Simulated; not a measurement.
Theory: DFT PBE, scalar-relativistic, plane waves, PAW. All cells share a 420 eV cutoff and Γ-centred k meshes spaced about 0.3 Å⁻¹ or finer (0.25 for metals, 2π included). No spin polarisation.

A search over trial structures of Na3ScTlP3 gave this relaxed cell.

```cif
data_structure
_symmetry_space_group_name_H-M 'P4mm'
_symmetry_Int_Tables_number 99
_cell_length_a 5.3464
_cell_length_b 5.3464
_cell_length_c 8.3511
_cell_angle_alpha 90.000
_cell_angle_beta 90.000
_cell_angle_gamma 90.000
_cell_volume 238.71
loop_
_atom_site_label
_atom_site_type_symbol
_atom_site_symmetry_multiplicity
_atom_site_Wyckoff_symbol
_atom_site_fract_x
_atom_site_fract_y
_atom_site_fract_z
_atom_site_occupancy
Na1 Na 2 c 0.00000 0.50000 0.93761 1
Na2 Na 1 a 0.00000 0.00000 0.30503 1
Sc1 Sc 1 a 0.00000 0.00000 0.67876 1
Tl1 Tl 1 b 0.50000 0.50000 0.55349 1
P1 P 2 c 0.00000 0.50000 0.56943 1
P2 P 1 a 0.00000 0.00000 0.97602 1
```

Question: Is this structure dynamically stable?

Answer: No. The phonons at Γ go imaginary, to 13i cm⁻¹. (Phonon run: 6×6×4 k mesh, Gaussian smearing of 0.10 eV.) With atoms moved at random and symmetry off, it falls by 8 meV/atom into Cm (No. 8). Conventional cell: a = 7.875 Å, b = 7.369 Å, c = 8.537 Å, β = 100.0°. Na on a site of symmetry 1 is surrounded by 2 P at 2.71–2.72 Å, 1 P at 3.01 Å and 2 Sc at 3.48–3.50 Å; Sc is surrounded by 1 P at 2.50 Å, 4 P at 2.81–2.82 Å and 5 Na at 3.48–3.50 Å; around Tl lie 4 P at 2.67–2.74 Å; around P on a site of symmetry 1 lie 2 Tl at 2.67–2.74 Å, 2 Sc at 2.81–2.82 Å and 2 Na at 2.99–3.01 Å; 2 more sites not described.

```
Na Sc Tl P
1.0
     3.93769   -3.68446    0.00000
     3.93769    3.68446    0.00000
    -1.48950    0.00000    8.40602
Na Sc Tl P
3 1 1 3
Cartesian
  0.7067 -1.8166 7.8547
  0.7067 1.8166 7.8547
  0.2329 0.0000 2.4817
  6.6040 0.0000 5.6402
  2.9091 0.0000 4.8042
  4.7314 1.9507 4.8464
  4.7314 -1.9507 4.8464
  -1.2917 0.0000 8.1355
```

These runs have no spin–orbit coupling, which can matter for Tl. Phonons of metals hang on the k mesh and the smearing.

Wall-clock times, where recorded: PBE phonon run, 62 s on 3 threads; PBE cell relaxation (2 runs, 8 atoms), 15 s to 3.2 min each on one thread. They ran on AMD EPYC 9R45 (Zen 5). Launch command of the longest: `dft run input.yaml --threads 1 --pin off --max-ram 2560MiB --backend cpu --events-out ev --progress --plain --runs-dir out`. Each time covers all that its run computed. The hosts were shared with other jobs. The program was a development build.
